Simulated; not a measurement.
## Surface calculation: zincblende InP (110), 3 layers

The slab is cut from the zincblende crystal, which needn't be the stable phase, as relaxed on PAW files (24.73 Å³/atom), with 16 Å of vacuum and a dipole correction:

```xyz
6
Lattice="4.1204 0.0000 0.0000 0.0000 5.8271 0.0000 0.0000 0.0000 20.1204" Properties=species:S:1:pos:R:3 pbc="T T T"
In    1.0301    0.7284    8.0000
P     3.0903    5.0987    8.0000
In    3.0903    3.6419   10.0602
P     1.0301    2.1852   10.0602
In    1.0301    0.7284   12.1204
P     3.0903    5.0987   12.1204
```

All numbers are LDA results (scalar-relativistic) from the program, with a Γ-centred 6×5×1 k mesh, Fermi–Dirac smearing of 0.02 eV, no spin polarisation. Methods: LAPW: all electrons, basis error target 1 meV/atom; PAW: frozen-core files, cutoff 420 eV.

The bulk energy comes from a cell in the slab's orientation on a 6×5×6 mesh. The surface energy is (E(slab) − N·E(bulk))/2A at zero smearing, the mean of both faces; thin slabs carry quantum-size effects.

The PAW files were made under PBE. The cell is 1×1, so reconstructions are forbidden.

Question: As cut, the LAPW slab lies 3.604 eV above 6 atoms of bulk. What surface energy is that?

Answer: Over two faces of 24.01 Å² it is 75.1 meV/Å², and times 16.02 J/m² per eV/Å² that gives γ = 1.202 J/m².

Question: What do relaxation and the other method give?

Answer: 

```csv
method,γ as cut (J/m²),γ relaxed (J/m²)
LAPW,1.202,0.831
PAW,1.204,0.833
```

Question: How do the spacings between the planes relax?

Answer: From the bottom face up: d12 -3.1 % of 2.060 Å, d23 -3.1 % of 2.060 Å. The outer plane rumples by 0.579 Å.

Question: Where do the band edges lie?

Answer: On the k mesh: gap 0.45 eV, valence top 5.36 eV below the vacuum level.

Question: A 3d core hole is made on one atom of each kind in every 1×1 cell (PAW hole dataset, neutral cell, valence without spin). What does it cost by layer?

Answer: layer 1 443.86 eV, layer 2 443.78 eV. Shifts between layers mean more than the absolute values, and a whole layer of holes screens otherwise than one hole.

Time and hardware: 7 timed runs behind this (inputs of 4 to 6 atoms) took 3.2 s to 3.3 min of wall time each (median 42 s), on 2 threads of Arm Neoverse V2. Launch command: `dft run input.yaml --threads 2 --pin off --max-ram 4096MiB --backend cpu --events-out ev --progress --plain --runs-dir out`. The hosts were shared, so the times are rough. The program was a development build.
